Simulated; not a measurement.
## In started in the widest void in zincblende InP, 65 atoms, charge +3

All numbers come from an electronic-structure code (PAW, plane waves, no spin–orbit coupling) at the single k point (¼, ¼, ¼) without its symmetry partners. The atoms were relaxed with PBEsol in a fixed cell; other functionals are single points on those atoms unless said otherwise. The valence top and gap of the host come from its small cell on a dense mesh, with the band extrema sought between the mesh points, lined up by the mean potential, PBEsol gap 0.57 eV, HSE06 gap 1.44 eV. The charge correction uses an assumed dielectric constant of 12.5.

Relaxed structure:

```cif
data_structure
_symmetry_space_group_name_H-M 'P 1'
_symmetry_Int_Tables_number 1
_cell_length_a 11.7560
_cell_length_b 11.7560
_cell_length_c 11.7560
_cell_angle_alpha 90.000
_cell_angle_beta 90.000
_cell_angle_gamma 90.000
_cell_volume 1624.73
loop_
_atom_site_label
_atom_site_type_symbol
_atom_site_fract_x
_atom_site_fract_y
_atom_site_fract_z
_atom_site_occupancy
In1 In 0.99952 0.99955 0.99933 1
In2 In 0.99661 0.99664 0.49643 1
In3 In 0.99657 0.49678 0.99674 1
In4 In 0.00148 0.50159 0.50132 1
In5 In 0.49684 0.99645 0.99650 1
In6 In 0.50182 0.00159 0.50134 1
In7 In 0.50165 0.50152 0.00152 1
In8 In 0.51787 0.51862 0.51806 1
In9 In 0.24831 0.24810 0.00048 1
In10 In 0.23437 0.23456 0.51577 1
In11 In 0.25272 0.75306 0.99606 1
In12 In 0.24902 0.74895 0.50176 1
In13 In 0.75380 0.25225 0.99594 1
In14 In 0.74917 0.24868 0.50205 1
In15 In 0.75074 0.75033 0.00008 1
In16 In 0.75504 0.75436 0.49718 1
In17 In 0.24828 0.00047 0.24790 1
In18 In 0.25268 0.99654 0.75311 1
In19 In 0.23427 0.51543 0.23418 1
In20 In 0.24893 0.50167 0.74904 1
In21 In 0.75373 0.99617 0.25237 1
In22 In 0.75070 0.99990 0.75035 1
In23 In 0.74894 0.50157 0.24863 1
In24 In 0.75486 0.49732 0.75469 1
In25 In 0.00092 0.24809 0.24802 1
In26 In 0.99706 0.25241 0.75287 1
In27 In 0.99696 0.75320 0.25222 1
In28 In 0.00085 0.75055 0.75032 1
In29 In 0.51677 0.23319 0.23353 1
In30 In 0.50212 0.24885 0.74904 1
In31 In 0.50215 0.74914 0.24868 1
In32 In 0.49765 0.75467 0.75422 1
In33 In 0.37755 0.37586 0.37583 1
P1 P 0.12409 0.12383 0.12377 1
P2 P 0.11436 0.11391 0.63441 1
P3 P 0.11445 0.63467 0.11387 1
P4 P 0.12468 0.62550 0.62551 1
P5 P 0.63567 0.11337 0.11326 1
P6 P 0.62585 0.12431 0.62573 1
P7 P 0.62586 0.62567 0.12431 1
P8 P 0.63846 0.63794 0.63789 1
P9 P 0.37502 0.37422 0.12993 1
P10 P 0.37569 0.37538 0.61969 1
P11 P 0.37493 0.87435 0.12670 1
P12 P 0.37539 0.87517 0.62290 1
P13 P 0.87456 0.37459 0.12675 1
P14 P 0.87530 0.37520 0.62304 1
P15 P 0.87533 0.87476 0.12415 1
P16 P 0.87596 0.87552 0.62617 1
P17 P 0.37494 0.12988 0.37412 1
P18 P 0.37504 0.12685 0.87437 1
P19 P 0.37564 0.61987 0.37519 1
P20 P 0.37555 0.62302 0.87478 1
P21 P 0.87455 0.12698 0.37463 1
P22 P 0.87541 0.12420 0.87439 1
P23 P 0.87530 0.62300 0.37472 1
P24 P 0.87601 0.62645 0.87547 1
P25 P 0.12987 0.37452 0.37448 1
P26 P 0.12695 0.37481 0.87455 1
P27 P 0.12705 0.87447 0.37475 1
P28 P 0.12463 0.87505 0.87491 1
P29 P 0.61977 0.37517 0.37526 1
P30 P 0.62334 0.37517 0.87512 1
P31 P 0.62339 0.87505 0.37517 1
P32 P 0.62655 0.87549 0.87554 1
```

Chemical potentials μ are those of reference phases of the elements at zero temperature by the same functional (the usual solids, diamond for C, grey Sn, and the molecules H2, N2, O2, F2, Cl2, Br2 and S8).

| functional | E(defect) − E(host) − Σ nμ + q·E_VBM (eV) | monopole (eV) | alignment (eV) | formation energy at E_F = VBM (eV) | moment (μB) | wall time, shared host |
| --- | --- | --- | --- | --- | --- | --- |
| PBEsol | 0.89 | 1.25 | 0.29 | 2.43 | 0 (no spin) | 12 s on NVIDIA H100 (relaxation) |
| HSE06 | 0.26 | 1.25 | 0.34 | 1.85 | 0 (no spin) | 66 s on NVIDIA H100 |

(1) How does the monopole term follow by hand for this cubic cell?

HSE06 one-electron levels near the gap (the ten most localised at most), from the host's valence top, not corrected for the charge's images:

| level (eV) | spin | filling | atoms sharing it | element of the atom with most weight |
| --- | --- | --- | --- | --- |
| -0.12 | both | 2.00 | 46.7 | spread |
| -0.12 | both | 2.00 | 46.7 | spread |
| 0.92 | both | 0.00 | 12.9 | In |

All elements are taken at their own reference at once; growth conditions shift these energies, within the limits that competing phases set.

One k point and a cell of this size can leave errors of several tenths of an eV in such numbers.

Results:

(1) q²·α·e²/(4πε₀)/(2εL) with the Madelung constant α = 2.837 and e²/4πε₀ = 14.40 eV·Å: 9 × 2.837 × 14.40 / (2 × 12.5 × 11.756) = 1.25 eV.
